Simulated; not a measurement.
Crystal: YSb.

```xyz
2
Lattice="3.8023 0.0000 0.0000 0.0000 3.8023 0.0000 0.0000 0.0000 3.8023" Properties=species:S:1:pos:R:3 pbc="T T T"
Y     1.9012    1.9012    1.9012
Sb    0.0000    0.0000    0.0000
```

The cell was built by a generator and needn't be a form met in nature.

* Program: an electronic-structure code
* Task: relaxation of cell and atoms
* Functional: PBEsol
* Potentials or basis: built-in PAW
* Cutoff: 420 eV (not typed: the program's choice for these potentials)
* k mesh: 7 × 7 × 7
* Occupations: fermi-dirac, width 0.05 eV
* Spin: no spin polarisation
* Hubbard terms: Y d U = 8 eV

At the start: volume 27.49 Å³/atom.

Where does the relaxation end?

It ends after 5 steps and the volume is 32.45 Å³/atom (+18.1 %); space group Pm-3m (No. 221, to 0.05 Å).

The path:
```csv
step,energy change (eV),largest force (eV/Å),volume (Å³)
1,0.0000,0.0000,54.97
2,-0.2413,0.0000,63.41
3,-0.2455,0.0000,64.59
4,-0.2456,0.0000,64.90
5,-0.2465,0.0000,64.90
```

Final structure:
```
Y Sb
1.0
     4.01875    0.00000    0.00000
     0.00000    4.01875    0.00000
     0.00000    0.00000    4.01875
Y Sb
1 1
Direct
  0.50000 0.50000 0.50000
  0.00000 0.00000 0.00000
```

Caveat: the volume moved by over 15 %; the plane-wave basis is chosen anew once the cell has moved, so the energies of steps on either side of that aren't comparable; U without spin polarisation on a metal has little footing; the PAW data sets come from PBE, with cores solved anew for the run's functional, which leaves a small shift of forces and pressure; the U is typed as a test and isn't derived for this compound.

Cost: the PBEsol+U cell relaxation behind this (2 atoms in its input) needed 5 s of wall time on 2 threads of Arm Neoverse V2, with a peak memory of 0.35 GiB. Launch command: `dft run input.yaml --threads 2 --pin off --max-ram 5632MiB --backend cpu --events-out ev --progress --plain --runs-dir out`. The host was shared, and the program was a development build.
